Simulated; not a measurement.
From three elastic constants to directional properties of NaTaO3

Theory: DFT PBE, scalar-relativistic, plane waves, PAW. Settings: 420 eV plane-wave cutoff, Γ-centred 8×8×8 mesh, fixed occupations. No spin polarisation.

The cell is fixed (symmetry leaves no force on the atoms) and stands under 0.0 GPa:
```
CELL_PARAMETERS angstrom
3.97710 0.00000 0.00000
0.00000 3.97710 0.00000
0.00000 0.00000 3.97710
ATOMIC_POSITIONS crystal
Na 0.00000 0.00000 0.00000
Ta 0.50000 0.50000 0.50000
O 0.50000 0.50000 0.00000
O 0.50000 0.00000 0.50000
O 0.00000 0.50000 0.50000
```

The cell is the ideal cubic perovskite prototype; whether it is the stable structure of this composition wasn't checked. Spin–orbit coupling is left out, which can shift energies with elements as heavy as these.

With ions relaxed, on the cubic axes: C11 = 438.6, C12 = 71.7, C44 = 79.2 GPa. The density is 6.650 g/cm³. Zone-centre modes weren't checked beside this run.

**Question.** Is the crystal stable against strain, and how anisotropic is it?

**Answer.** Born's conditions hold: C11 + 2C12 = 582.1, C11 − C12 = 366.9 and C44 = 79.2 GPa are all positive. B = (C11 + 2C12)/3 = 194.0 GPa. The two shear moduli are C44 and C′ = (C11 − C12)/2 = 183.4 GPa, so Zener's ratio is A = C44/C′ = 0.43: the shear C44 is the soft one, as in NaCl, KCl, the halide perovskites and the bcc metals V, Nb, Cr and Mo. The Cauchy pressure C12 − C44 is -7.5 GPa; it would vanish for pair forces between atoms on inversion centres at zero pressure, and here it is small.

**Question.** Give the sound speeds along the three symmetry directions.

**Answer.** The Christoffel equation gives ρv² for each branch:
```
direction branch                    ρv²    GPa v (m/s)
    [100]              L                    C11  438.6     8121
    [100]         T (×2) C44   79.2     3452
    [110]              L   (C11 + C12 + 2C44)/2  334.4     7091
    [110]   T, u ∥ [001]                    C44   79.2     3452
    [110]  T, u ∥ [1-10]          (C11 − C12)/2  183.4     5252
    [111]              L  (C11 + 2C12 + 4C44)/3  299.7     6713
    [111]         T (×2) (C11 − C12 + C44)/3  148.7     4729
```

**Question.** How does Young's modulus depend on direction?

**Answer.** Inverting gives S11 = 2.390, S12 = -0.336, S44 = 12.621 TPa⁻¹. Along a unit vector (l, m, n), 1/E = S11 − 2(S11 − S12 − S44/2)(l²m² + m²n² + n²l²), where the last bracket is 0, 1/4 and 1/3 for [100], [110] and [111]: E = 418, 239 and 209 GPa. With A < 1 the cube edge is stiffest. For a film on (001), the biaxial modulus is C11 + C12 − 2C12²/C11 = 487 GPa and the normal strain is −2C12/C11 = -0.33 times the in-plane one.

Symmetry holds off the tilts and polar distortions that many cubic perovskites undergo.

Cost: 1 run of about 1.2 core-minutes, on Arm Neoverse N1 (shared hosts).